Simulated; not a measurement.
# LaMg2: Mg vacancy

Level of theory: PBE, no spin polarisation, scalar-relativistic; plane waves to 420 eV (PAW set soft_2), k-mesh 3×3×3.

The relaxed host crystal (no gap at this level of theory):

```yaml
crystal:
  lattice:
    - [0.00000, 4.39487, 4.39487]
    - [4.39487, 0.00000, 4.39487]
    - [4.39487, 4.39487, 0.00000]
  atoms:
    - { symbol: La, position: [0.75000, 0.75000, 0.75000] }
    - { symbol: La, position: [0.50000, 0.50000, 0.50000] }
    - { symbol: Mg, position: [0.12500, 0.12500, 0.12500] }
    - { symbol: Mg, position: [0.62500, 0.12500, 0.12500] }
    - { symbol: Mg, position: [0.12500, 0.62500, 0.12500] }
    - { symbol: Mg, position: [0.12500, 0.12500, 0.62500] }
```

Supercell of 24 atoms, rows of the matrix [[1,-1,1],[1,1,-1],[-1,1,1]] times the cell vectors; Mg vacancy at (0.125, 0.125, 0.125) in fractions of the cell above. Atoms are relaxed at the host's cell, from a start shaken by 0.03 Å near the defect.

Distances from the empty Mg site (Å), by shell of the perfect crystal:

```csv
shell,perfect crystal,"relaxed, charge 0"
6 Mg,3.11,3.07
6 La,3.64,3.68
```

```json
{"charge": "0", "gap of the cell on the mesh (eV)": "0.00"}
```

Formation energy of the neutral defect: 1.32 eV, taking atoms from and to the elements' standard states (no corrections for gases), so it belongs to those chemical potentials alone.

Relaxed cell at charge 0:

```
LaMg2 V_Mg charge 0
1.0
     0.0000    8.7897    0.0000
     0.0000    0.0000    8.7897
     8.7897    0.0000    0.0000
La Mg
8 15
Direct
  0.7519 0.7511 0.7522
  0.2499 0.7443 0.2502
  0.7448 0.2492 0.2503
  0.2499 0.2491 0.7451
  0.4986 0.4971 0.4983
  0.0004 0.5042 0.0005
  0.5056 0.9991 0.0005
  0.0005 0.9993 0.5054
  0.6252 0.1241 0.6253
  0.1252 0.6241 0.6253
  0.6252 0.6242 0.1253
  0.3726 0.3715 0.1244
  0.8760 0.3734 0.6254
  0.3744 0.8749 0.6253
  0.8778 0.8769 0.1262
  0.1244 0.3716 0.3727
  0.6251 0.3734 0.8760
  0.1260 0.8767 0.8780
  0.6252 0.8749 0.3746
  0.3725 0.1233 0.3725
  0.8778 0.1250 0.8780
  0.3744 0.6241 0.8761
  0.8760 0.6243 0.3746
```

Caveats: small supercell, so energies and levels can be off by tenths of an eV; one random start near the defect, so other minima are possible.

Removing Mg disturbs the lattice only slightly, and the two neighbour shells respond in opposite directions: the Mg shell contracts from 3.11 to 3.07 Å, while the La shell expands from 3.64 to 3.68 Å. In a Laves phase the small atoms form a tightly packed network whose contacts are short compared with those in the elemental metal. The inward shift of Mg therefore probably relieves some of this compression, while La loses a bonding partner and is drawn towards its remaining neighbours. The small size of both shifts fits delocalised metallic bonding, in which conduction electrons screen the missing ion and no directional bonds are left dangling.

The formation energy of 1.32 eV shows a clear cost for moving Mg from the compound into elemental Mg. Since more Mg-rich La–Mg compounds exist, LaMg2 in equilibrium with them would have a Mg chemical potential below that of the element, and the vacancy would cost less. Vacancy-mediated Mg diffusion also depends on a migration barrier, which the formation energy doesn't provide.

Wall-clock times, where recorded: PBE cell relaxation (6 atoms), 1.5 s; PBE single point (24 atoms), 1.8 s; PBE relaxation (23 atoms), 27 s. They ran on 8 threads of AMD EPYC 9R45 (Zen 5). Launch command: `dft run input.yaml --threads 8 --pin off --max-ram 14336MiB --backend cpu --events-out ev --progress --plain --runs-dir out`. The times give a sense of scale, and aren't a controlled comparison. The machines were shared, and the program was a development build.
